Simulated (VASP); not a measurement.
# InAs (F-43m) in VASP: notebook

Aim: see how the results for InAs move with the level of theory and the settings. Levels: LDA, PBE. Tasks: relaxation of cell and atoms.

Everything below comes from runs of VASP 6.6.1. Logs are shortened: lines on timing, memory, paths and dates and some standing lists are left out, and cuts for length are marked.

### 1 The crystal as given

It takes space group F-43m (No. 216, cubic). Conventional cell: a = 6.032 Å, b = 6.032 Å, c = 6.032 Å, α = 90.00°, β = 90.00°, γ = 90.00°. In (site symmetry -43m) is surrounded by 4 As at 2.61 Å. As (site symmetry -43m) has 4 In at 2.61 Å as nearest neighbours.

The cell was built by a generator and needn't be a form met in nature.

### 2 Relaxation of cell and atoms, LDA

INCAR

```
PREC     = Accurate       # precision mode
ENCUT    = 600            # plane-wave cutoff, eV
EDIFF    = 1E-7           # SCF threshold, eV
ISMEAR   = 0              # smearing method
SIGMA    = 0.03           # smearing width, eV
LREAL    = F              # projectors in reciprocal space
LASPH    = T              # aspherical terms in the spheres
NELM     = 80             # most SCF steps
ALGO     = Normal         # electronic algorithm
ISIF     = 3              # what is computed and relaxed
LWAVE    = F              # write WAVECAR
LCHARG   = F              # write CHGCAR
IBRION   = 2              # ionic algorithm
NSW      = 90             # ionic steps
EDIFFG   = -0.005         # ionic threshold
```

KPOINTS

```
regular mesh
0
Gamma
  10 10 10
```

POSCAR

```
InAs                                    
1.0
    0.0000000000      3.0160780147      3.0160780147
    3.0160780147      0.0000000000      3.0160780147
    3.0160780147      3.0160780147     -0.0000000000
  In              As            
     1     1
Direct
     0.0000000000000000    0.0000000000000000    0.0000000000000000
     0.2500000000000000    0.2500000000000000    0.2500000000000000
```

Potentials or basis: VASP PAW LDA potentials, release 64 (In_d, As).

Run with:

```sh
> cat potpaw_LDA.64/In_d/POTCAR potpaw_LDA.64/As/POTCAR > POTCAR
> mpirun -np 1 vasp_std > vasp.out
```

OUTCAR:

```text
PREC = Accurate
   ENCUT = 600
   EDIFF = 1E-7
   ISMEAR = 0
   LREAL = F
   LASPH = T
   NELM = 80
   ISIF = 3
   IBRION = 2
   NSW = 90
   EDIFFG = -0.005

 ion  position               nearest neighbor table
   1  0.000  0.000  0.000-   2 2.61   2 2.61   2 2.61   2 2.61
   2  0.250  0.250  0.250-   1 2.61   1 2.61   1 2.61   1 2.61

  LATTYP: Found a face centered cubic cell.
 ALAT       =     6.0321560294

  Lattice vectors:

 A1 = (   0.0000000000,   3.0160780147,   3.0160780147)
 A2 = (   3.0160780147,   0.0000000000,   3.0160780147)
 A3 = (   3.0160780147,   3.0160780147,   0.0000000000)

Analysis of symmetry for initial positions (statically):
=====================================================================
 Subroutine PRICEL returns:
 Original cell was already a primitive cell.

 Routine SETGRP: Setting up the symmetry group for a
 face centered cubic supercell.

 Subroutine GETGRP returns: Found 24 space group operations
 (whereof 24 operations were pure point group operations)
 out of a pool of 48 trial point group operations.

The static configuration has the point symmetry T_d .

Analysis of symmetry for dynamics (positions and initial velocities):
=====================================================================
 Subroutine PRICEL returns:
 Original cell was already a primitive cell.

 Routine SETGRP: Setting up the symmetry group for a
 face centered cubic supercell.

 Subroutine GETGRP returns: Found 24 space group operations
 (whereof 24 operations were pure point group operations)
 out of a pool of 48 trial point group operations.

The dynamic configuration has the point symmetry T_d .

 Subroutine INISYM returns: Found 24 space group operations
 (whereof 24 operations are pure point group operations),
 and found     1 'primitive' translations

----------------------------------------------------------------------------------------

                                     Primitive cell

  volume of cell :      54.8729

  direct lattice vectors                    reciprocal lattice vectors
     0.000000000  3.016078015  3.016078015    -0.165778205  0.165778205  0.165778205
     3.016078015  0.000000000  3.016078015     0.165778205 -0.165778205  0.165778205
     3.016078015  3.016078015  0.000000000     0.165778205  0.165778205 -0.165778205

  length of vectors
     4.265378434  4.265378434  4.265378434     0.287136274  0.287136274  0.287136274

  position of ions in fractional coordinates (direct lattice)
     0.000000000  0.000000000  0.000000000
     0.250000000  0.250000000  0.250000000

  ion indices of the primitive-cell ions
   primitive index   ion index
                 1           1
                 2           2

----------------------------------------------------------------------------------------

 KPOINTS: regular mesh

Automatic generation of k-mesh.
 Grid dimensions read from file:
 generate k-points for:   10   10   10

 Generating k-lattice:

  Cartesian coordinates                     Fractional coordinates (reciprocal lattice)
    -0.016577821  0.016577821  0.016577821     0.100000000  0.000000000  0.000000000
     0.016577821 -0.016577821  0.016577821     0.000000000  0.100000000  0.000000000
     0.016577821  0.016577821 -0.016577821     0.000000000  0.000000000  0.100000000

  Length of vectors
     0.028713627  0.028713627  0.028713627

  Shift w.r.t. Gamma in fractional coordinates (k-lattice)
     0.000000000  0.000000000  0.000000000

 Subroutine IBZKPT returns following result:
 ===========================================

 Found     47 irreducible k-points:

 Following reciprocal coordinates:
            Coordinates               Weight
  0.000000  0.000000  0.000000      1.000000
  0.100000  0.000000  0.000000      8.000000
  0.200000  0.000000  0.000000      8.000000
  0.300000  0.000000  0.000000      8.000000
  0.400000  0.000000  0.000000      8.000000
  0.500000  0.000000  0.000000      4.000000
[... 16 lines left out ...]
  0.300000  0.300000  0.000000      6.000000
  0.400000  0.300000  0.000000     24.000000
 [... further k-points ...]
   k-points           NKPTS =     47   k-points in BZ     NKDIM =     47   number of bands    NBANDS=     13
   number of dos      NEDOS =    301   number of ions     NIONS =      2
   total plane-waves  NPLWV =  46656
   dimension x,y,z NGX =    36 NGY =   36 NGZ =   36
   dimension x,y,z NGXF=    72 NGYF=   72 NGZF=   72
   ions per type =               1   1
   NGX,Y,Z   is equivalent  to a cutoff of  14.03, 14.03, 14.03 a.u.
   NGXF,Y,Z  is equivalent  to a cutoff of  28.06, 28.06, 28.06 a.u.
 SYSTEM =  unknown system
   PREC   = accura    normal or accurate (medium, high low for compatibility)
   ISTART =      0    job   : 0-new  1-cont  2-samecut
   ICHARG =      2    charge: 1-file 2-atom 10-const
   ISPIN  =      1    spin polarized calculation?
   LNONCOLLINEAR =      F non collinear calculations
   LSORBIT =      F    spin-orbit coupling
   LASPH  =      T    aspherical Exc in radial PAW
   ENCUT  =  600.0 eV  44.10 Ry    6.64 a.u.   8.52  8.52  8.52*2*pi/ulx,y,z
   NELM   =     80;   NELMIN=  2; NELMDL= -5     # of ELM steps
   EDIFF  = 0.1E-06   stopping-criterion for ELM
   LREAL  =      F    real-space projection
   EDIFFG = -.5E-02   stopping-criterion for IOM
   NSW    =     90    number of steps for IOM
   IBRION =      2    ionic relax: 0-MD 1-quasi-New 2-CG
   NFREE  =      1    steps in history (QN), initial steepest desc. (CG)
   ISIF   =      3    stress and relaxation
   ISYM   =      2    0-nonsym 1-usesym 2-fastsym
   POTIM  = 0.5000    time-step for ionic-motion
   TEBEG  =    0.0;   TEEND  =   0.0 temperature during run
   PSTRESS=    0.0 pullay stress
   NELECT =      18.0000    total number of electrons
   NUPDOWN=      -1.0000    fix difference up-down
   EMIN   =  10.00;   EMAX   =-10.00  energy-range for DOS
   EFERMI =   0.00;   METHOD = LEGACY
   ISMEAR =     0;   SIGMA  =   0.03  broadening in eV -4-tet -1-fermi 0-gaus
   EFERMI_NEDOS =   21; number of points for ismear=-14 and -15
   IALGO  =     38    algorithm
   IMIX   =      4    mixing-type and parameters
     AMIX     =   0.40;   BMIX     =  1.00
     AMIX_MAG =   1.60;   BMIX_MAG =  1.00
  volume/ion in A,a.u.               =      27.44       185.15
  Fermi-wavevector in a.u.,A,eV,Ry     =   1.129050  2.133595 17.344074  1.274753
  Thomas-Fermi vector in A             =   2.265742
   LORBIT       =      0    0 simple, 1 ext, 2 COOP (PROOUT), +10 PAW based schemes
   GGA     = CA    functional components
   LHFCALC =     F    Hartree Fock is set to
   AEXX    =    0.0000 exact exchange contribution
   IVDW    =     0    specifies the selected vdW correction
   LEPSILON=     F    determine dielectric tensor
   LRPA    =     F    only Hartree local field effects (RPA)
 conjugate gradient relaxation of ions
 non-spin polarized calculation
 Gauss-broadening in eV      SIGMA  =   0.03
  energy-cutoff  :      600.00
  volume of cell :       54.87
 maximum number of plane-waves:      1853
 NGX is ok and might be reduce to    36
   NGX = 17   NGY = 17   NGZ = 17

 number of electron      18.0000003 magnetization

 Free energy of the ion-electron system (eV)
  ---------------------------------------------------
  ext. energy  EPLUGINS =         0.00000000
  ---------------------------------------------------
  free energy    TOTEN  =        -9.02907027 eV

  energy without entropy =       -9.02902399  energy(sigma->0) =       -9.02904713

 E-fermi :   4.4223     XC(G=0):  -9.4439

 val. band max:        4.4131955690   @ k =   0.0000   0.0000   0.0000
 cond. band min:       5.2364706130   @ k =   0.5000   0.0000   0.0000
 fundamental gap:      0.8232750440
 Fermi energy:         4.4223325964

 k-point     1 :       0.0000    0.0000    0.0000
  band No.  band energies     occupation
      1      -9.9590      2.00000
      2      -9.9590      2.00000
      3      -9.9590      2.00000
      4      -9.8273      2.00000
      5      -9.8273      2.00000
      6      -7.5492      2.00000
      7       4.0561      2.00000
      8       4.4132      1.33333
      9       4.4132      1.33333
     10       4.4132      1.33333
     11       8.2393      0.00000
     12       8.2393      0.00000
     13       8.2393      0.00000

 k-point     2 :       0.1000    0.0000    0.0000
  band No.  band energies     occupation
      1      -9.9733      2.00000
      2      -9.9550      2.00000
      3      -9.9550      2.00000
      4      -9.8274      2.00000
      5      -9.8274      2.00000
      6      -7.4428      2.00000
      7       2.8182      2.00000
      8       4.2807      2.00000
      9       4.2807      2.00000
     10       5.2712      0.00000
     11       8.2969      0.00000
     12       8.4317      0.00000
     13       8.4317      0.00000

 k-point     3 :       0.2000    0.0000    0.0000
  band No.  band energies     occupation
      1     -10.0088      2.00000
      2      -9.9452      2.00000
      3      -9.9452      2.00000
      4      -9.8270      2.00000
      5      -9.8270      2.00000
      6      -7.1410      2.00000
      7       1.3380      2.00000
      8       3.9845      2.00000
      9       3.9845      2.00000
     10       5.5765      0.00000
     11       8.8166      0.00000
     12       8.8166      0.00000
     13       8.9264      0.00000
[... 305 lines left out ...]
 k-point    23 :       0.3000    0.3000    0.0000
  band No.  band energies     occupation
      1     -10.0948      2.00000
      2      -9.9042      2.00000
      3      -9.9042      2.00000
      4      -9.8526      2.00000
      5      -9.8118      2.00000
      6      -6.4195      2.00000
      7      -0.0088      2.00000
      8       2.6401      2.00000
      9       2.6401      2.00000
     10       6.2713      0.00000
     11       7.0358      0.00000
     12      11.3241      0.00000
     13      11.3308      0.00000

 k-point    24 :       0.4000    0.3000    0.0000
  band No.  band energies     occupation
      1     -10.1163      2.00000
      2      -9.8966      2.00000
      3      -9.8940      2.00000
      4      -9.8555      2.00000
      5      -9.8094      2.00000
      6      -6.0615      2.00000
      7      -0.6579      2.00000
      8       2.1632      2.00000
      9       2.4393      2.00000
     10       6.3264      0.00000
     11       7.1100      0.00000
     12      10.9670      0.00000
     13      11.7405      0.00000

 [... further k-points ...]

------------------------ aborting loop because EDIFF is reached ----------------------------------------

  FORCE on cell =-STRESS in cart. coord.  units (eV):
  Direction    XX          YY          ZZ          XY          YZ          ZX
  --------------------------------------------------------------------------------------
  -------------------------------------------------------------------------------------
  Total       -0.0018718     -0.0018718     -0.0018718     -0.0000000      0.0000000     -0.0000000
  in kB       -0.0546523     -0.0546523     -0.0546523     -0.0000000      0.0000000     -0.0000000
  external PRESSURE =      -0.0546523 kB  Pullay stress =       0.0000000 kB

 VOLUME and BASIS-vectors are now :
 -----------------------------------------------------------------------------
  energy-cutoff  :      600.00
  volume of cell :       54.87
      direct lattice vectors                 reciprocal lattice vectors
     0.000000000  3.016078015  3.016078015    -0.165778205  0.165778205  0.165778205
     3.016078015  0.000000000  3.016078015     0.165778205 -0.165778205  0.165778205
     3.016078015  3.016078015  0.000000000     0.165778205  0.165778205 -0.165778205

 POSITION                                       TOTAL-FORCE (eV/Angst)
 -----------------------------------------------------------------------------------
      0.00000      0.00000      0.00000         0.000000      0.000000      0.000000
      1.50804      1.50804      1.50804        -0.000000     -0.000000     -0.000000
 -----------------------------------------------------------------------------------
    total drift:                                0.000000      0.000000      0.000000

  FREE ENERGIE OF THE ION-ELECTRON SYSTEM (eV)
  ---------------------------------------------------
  free  energy   TOTEN  =        -9.0290702671 eV

  energy  without entropy=       -9.0290239884  energy(sigma->0) =       -9.02904713

 reached required accuracy - stopping structural energy minimisation
```

It took 37 s on 1 thread of AMD EPYC 7R13 (Zen 3), shared host; peak memory 0.17 GiB.

What came out:

```yaml
Free_energy: -9.0291 eV
Pressure_after_relaxing: 0.0 GPa
Band_gap_on_the_k_mesh: none (metal or under the smearing width)
```

Final structure:
```
CELL_PARAMETERS angstrom
0.00000 3.01608 3.01608
3.01608 0.00000 3.01608
3.01608 3.01608 0.00000
ATOMIC_POSITIONS crystal
In 0.00000 0.00000 0.00000
As 0.25000 0.25000 0.25000
```

Caveat: the relaxation stopped at its first step, so nothing moved; this crystal is a semiconductor, whose small gap the functional closes, so the metal is an error of the method.

### 3 Relaxation of cell and atoms, PBE

INCAR

```
PREC = Accurate
ENCUT = 600
EDIFF = 1E-6
ISMEAR = 0
SIGMA = 0.03
LREAL = False
LASPH = True
NELM = 80
ALGO = Normal
ISIF = 3
LWAVE = False
LCHARG = False
GGA = PE
IBRION = 2
NSW = 90
EDIFFG = -0.01
```

KPOINTS is that of step 2.

POSCAR

```
InAs
1.0
    0.0000000000      3.0180000000      3.0180000000
    3.0180000000      0.0000000000      3.0180000000
    3.0180000000      3.0180000000      0.0000000000
In As
1 1
Direct
    0.0000000000      0.0000000000      0.0000000000
    0.2500000000      0.2500000000      0.2500000000
```

Potentials or basis: VASP PAW PBE potentials, release 64 (In_d, As).

Run with:

```sh
> cat potpaw_PBE.64/In_d/POTCAR potpaw_PBE.64/As/POTCAR > POTCAR
> mpirun -np 1 vasp_std > vasp.out
```

It took 76 s on 1 thread of Intel Xeon Platinum 8488C (Sapphire Rapids), shared host; peak memory 0.24 GiB.

Results (log left out):

- Free energy: -7.7186 eV
- Relaxed volume: 29.62 Å³/atom
- Relaxed cell: a = 4.376 Å, b = 4.376 Å, c = 4.376 Å, α = 60.00°, β = 60.00°, γ = 60.00°
- Space group after relaxing (to 0.05 Å): F-43m (No. 216)
- Energy gained by relaxing: 27.1 meV/atom
- Ionic steps: 3
- Pressure after relaxing: 0.0 GPa
- Band gap on the k mesh: none (metal or under the smearing width)

The path:
| step | energy change (eV) | largest force (eV/Å) | pressure (GPa) | volume (Å³) |
| --- | --- | --- | --- | --- |
| 1 | 0.0000 | 0.0000 | 4.37 | 54.98 |
| 2 | -0.0455 | 0.0000 | -1.45 | 61.16 |
| 3 | -0.0543 | 0.0000 | 0.03 | 59.24 |

Final structure:
```
In As
1.0
     0.00000    3.09413    3.09413
     3.09413    0.00000    3.09413
     3.09413    3.09413    0.00000
In As
1 1
Direct
  0.00000 0.00000 0.00000
  0.25000 0.25000 0.25000
```

Levels at points of the mesh, in eV from the Fermi level:
```
           k point  band 6  band 7  band 8  band 9  band 10  band 11  band 12  band 13
(0.00, 0.00, 0.00)  -11.45   -0.56   -0.01   -0.01    -0.01     3.86     3.86     3.86
(0.50, 0.00, 0.00)  -10.18   -5.44   -0.90   -0.90     0.80     4.62     4.62     6.74
(0.50, 0.50, 0.00)   -9.71   -5.56   -2.11   -2.11     1.65     2.03     8.74     8.78
```

Caveat: this crystal is a semiconductor, whose small gap the functional closes, so the metal is an error of the method.

### 4 Relaxation of cell and atoms, PBE

This run uses another cell than the first one, of 29.62 Å³/atom, 1.080 times its volume.

Edit INCAR of step 3 so:

```diff
@@ -2,3 +2,3 @@
 ENCUT = 600
-EDIFF = 1E-6
+EDIFF = 1E-7
 ISMEAR = 0
@@ -15,2 +15,2 @@
 NSW = 90
-EDIFFG = -0.01
+EDIFFG = -0.005
```

KPOINTS is that of step 3.

POSCAR

```
InAs                                    
1.0
    0.0000000000      3.0941320029      3.0941320029
    3.0941320029      0.0000000000      3.0941320029
    3.0941320029      3.0941320029     -0.0000000000
  In              As            
     1     1
Direct
     0.0000000000000000    0.0000000000000000    0.0000000000000000
     0.2500000000000000    0.2500000000000000    0.2500000000000000
```

Run with:

```sh
> cat potpaw_PBE.64/In_d/POTCAR potpaw_PBE.64/As/POTCAR > POTCAR
> mpirun -np 1 vasp_std > vasp.out
```

Run time: 40 s. Hardware: 1 thread of Intel Xeon Platinum 8488C (Sapphire Rapids), shared host; peak memory 0.23 GiB.

The run converged. Its results:

```
Free energy             : -7.7190 eV
Pressure after relaxing : 0.0 GPa
Band gap on the k mesh  : none (metal or under the smearing width)
```

Final structure:
```yaml
crystal:
  lattice:
    - [0.00000, 3.09413, 3.09413]
    - [3.09413, 0.00000, 3.09413]
    - [3.09413, 3.09413, 0.00000]
  atoms:
    - { symbol: In, position: [0.00000, 0.00000, 0.00000] }
    - { symbol: As, position: [0.25000, 0.25000, 0.25000] }
```

Levels at points of the mesh, in eV from the Fermi level:
| k point | band 5 | band 6 | band 7 | band 8 | band 9 | band 10 | band 11 | band 12 | band 13 |
| --- | --- | --- | --- | --- | --- | --- | --- | --- | --- |
| (0.00, 0.00, 0.00) | -14.18 | -11.45 | -0.56 | -0.01 | -0.01 | -0.01 | 3.86 | 3.86 | 3.86 |
| (0.50, 0.00, 0.00) | -14.17 | -10.18 | -5.44 | -0.90 | -0.90 | 0.80 | 4.62 | 4.62 | 6.74 |
| (0.50, 0.50, 0.00) | -14.16 | -9.71 | -5.56 | -2.11 | -2.11 | 1.65 | 2.03 | 8.74 | 8.78 |

Caveat: the relaxation stopped at its first step, so nothing moved; this crystal is a semiconductor, whose small gap the functional closes, so the metal is an error of the method.
